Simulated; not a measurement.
The calculation used DFT PBE, scalar-relativistic, plane waves, PAW. All cells share a 420 eV cutoff and Γ-centred k meshes spaced about 0.3 Å⁻¹ or finer (0.25 for metals, 2π included). No spin polarisation.

Temperature and zero-point effects are left out.

Compare these two cells of NbAlF3, each relaxed at this level.

1.

```cif
data_structure
_symmetry_space_group_name_H-M 'Cmcm'
_symmetry_Int_Tables_number 63
_cell_length_a 2.7170
_cell_length_b 11.4898
_cell_length_c 8.5029
_cell_angle_alpha 90.000
_cell_angle_beta 90.000
_cell_angle_gamma 90.000
_cell_volume 265.44
loop_
_atom_site_label
_atom_site_type_symbol
_atom_site_symmetry_multiplicity
_atom_site_Wyckoff_symbol
_atom_site_fract_x
_atom_site_fract_y
_atom_site_fract_z
_atom_site_occupancy
Al1 Al 4 c 0.50000 0.26508 0.25000 1
Nb1 Nb 4 a 0.00000 0.00000 0.50000 1
F1 F 4 c 0.50000 0.48562 0.25000 1
F2 F 8 f 0.50000 0.14132 0.41296 1
```

2.

```cif
data_structure
_symmetry_space_group_name_H-M 'R-3:H'
_symmetry_Int_Tables_number 148
_cell_length_a 4.6691
_cell_length_b 4.6691
_cell_length_c 22.3760
_cell_angle_alpha 90.000
_cell_angle_beta 90.000
_cell_angle_gamma 120.000
_cell_volume 422.45
loop_
_atom_site_label
_atom_site_type_symbol
_atom_site_symmetry_multiplicity
_atom_site_Wyckoff_symbol
_atom_site_fract_x
_atom_site_fract_y
_atom_site_fract_z
_atom_site_occupancy
Al1 Al 6 c 0.66667 0.33333 0.20348 1
Nb1 Nb 6 c 0.66667 0.33333 0.00041 1
F1 F 18 f 0.99060 0.65237 0.26409 1
```

Problem. Which would you expect to be lower, and how large is the difference?

Solution. Cell 2 is lower, by 152 meV/atom. Cell 1 has space group Cmcm (No. 63), 13.3 Å³/atom and no gap on its mesh; cell 2 has space group R-3 (No. 148), 14.1 Å³/atom and no gap. Counting F atoms around Al and Nb (those within 1.25 times the shortest such distance or 1.15 times the sum of covalent radii, 1.27 where that leaves under three), cell 1 has Nb 6, Al 2 and cell 2 has Nb 6, Al 3. Both come from trial cells of a structure search.

No dispersion correction is applied, so the spacing and binding between layers, chains or molecules are poorly described (R-3), and this can change margins and order among such cells. A magnetic state wasn't ruled out in cells without spin, among them Cmcm. With atoms moved at random, cell 2 came back. Cell 1 had no clear such test and can be a saddle point.

Time and hardware: of two of the runs behind this (PBE cell relaxation; inputs of 10 atoms), the shorter took 3.6 min of wall time and the longer 4.6 min, on one thread of AMD EPYC 9R45 (Zen 5). Launch command: `dft run input.yaml --threads 1 --pin off --max-ram 2560MiB --backend cpu --events-out ev --progress --plain --runs-dir out`. The hosts were shared, so the times are rough. The program was a development build.
